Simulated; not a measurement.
Polymorphs of Hf3Si2N

The calculation used an electronic-structure code, DFT PBE, scalar-relativistic, plane waves, PAW. All cells share a 420 eV cutoff and Γ-centred k meshes spaced at most about 0.3 Å⁻¹ (about 0.25 or finer for metals, 2π included). No spin polarisation.

The zero of energy is the elements' standard structures at the same level (N₂ as a molecule); no fitted shifts are applied.

These are static total energies at zero pressure. The comparison covers the computed candidates alone. These runs have no spin–orbit coupling, which can matter for Hf.

Invented guesses were relaxed alike, and ends that match in structure were merged. ΔE counts from the first row. Coordination counts Hf or Si atoms around N (for each partner element, those within 1.25 times its shortest distance or 1.15 times the sum of covalent radii, where it is the nearest in units of that sum or under 1.3; a plus sign parts groups by distance over the sum of covalent radii; the shortest distance is added where it exceeds 1.18 times the sum of covalent radii). The ends were matched against large subsets of the Crystallography Open Database and the Materials Project, so a missing match doesn't prove that a structure is unreported.

```
#           reached from  type and space group  atoms  Å³/atom    coordination  ΔE (meV/atom)  gap on mesh (eV)  in databases
1   Sc2AlCo3 type (R-3m)        R-3m (No. 166)      6     16.2             N 6              0              0.00      no match
2   MnAl2Cr3 type (P4mm)         P4mm (No. 99)      6     17.3             N 5             50              0.00      no match
3  Sr2Al3Ge type (P-6m2)       P-6m2 (No. 187)      6     16.2             N 5            855              0.00      no match
4            random cell      P6/mmm (No. 191)      6     25.9           N 2+6           1831              0.00      no match
5            random cell         Pmmm (No. 47)      6     24.6  N 8 from 3.8 Å           2057              0.00      no match
```

The lowest: Space group R-3m (No. 166), trigonal, a = 5.979 Å, c = 9.394 Å. Around Hf lie 2 N at 2.33 Å, 2 Si at 2.66 Å and 4 Hf at 2.99 Å; Si has 1 Si at 2.22 Å and 3 Hf at 2.66 Å; N has 6 Hf at 2.33 Å. Its energy over the elements is −0.55 eV/atom. A negative formation energy is needed for stability but isn't enough: competing phases decide. An observed structure of this formula, if there is one, may be missing.

```cif
data_structure
_symmetry_space_group_name_H-M 'R-3m:H'
_symmetry_Int_Tables_number 166
_cell_length_a 5.9791
_cell_length_b 5.9791
_cell_length_c 9.3939
_cell_angle_alpha 90.000
_cell_angle_beta 90.000
_cell_angle_gamma 120.000
_cell_volume 290.84
loop_
_atom_site_label
_atom_site_type_symbol
_atom_site_symmetry_multiplicity
_atom_site_Wyckoff_symbol
_atom_site_fract_x
_atom_site_fract_y
_atom_site_fract_z
_atom_site_occupancy
Hf1 Hf 9 d 0.83333 0.16667 0.16667 1
Si1 Si 6 c 0.33333 0.66667 0.28457 1
N1 N 3 a 0.00000 0.00000 0.00000 1
```

The second: Space group P4mm (No. 99), tetragonal, a = 3.127 Å, c = 10.589 Å. Around Hf on its first site lie 4 Si at 2.75 Å and 8 Hf at 3.13–3.21 Å; Hf on its second site has 4 N at 2.22 Å, 1 Si at 2.71 Å, 4 Si at 3.03 Å and 4 Hf at 3.13 Å; Si on its first site is surrounded by 1 Hf at 2.71 Å, 4 Hf at 2.88 Å and 4 Si at 3.13 Å; N has 1 Si at 1.85 Å and 4 Hf at 2.22 Å; 2 more sites not described. Counting Hf or Si atoms around N, the first has N 6 and the second has N 5. The first holds Si–Si pairs (shortest 2.22 Å); in the second the shortest Si–Si distance is 3.13 Å. Cells relaxed within their symmetry can be saddle points.

```
Hf Si N
1.0
     3.12731    0.00000    0.00000
     0.00000    3.12731    0.00000
     0.00000    0.00000   10.58893
Hf Si N
3 2 1
Direct
  0.00000 0.00000 0.62023
  0.00000 0.00000 0.26980
  0.50000 0.50000 0.83948
  0.00000 0.00000 0.01393
  0.50000 0.50000 0.46585
  0.50000 0.50000 0.29071
```

Some candidate types were left out of the draw beforehand, so a known form may be missing.
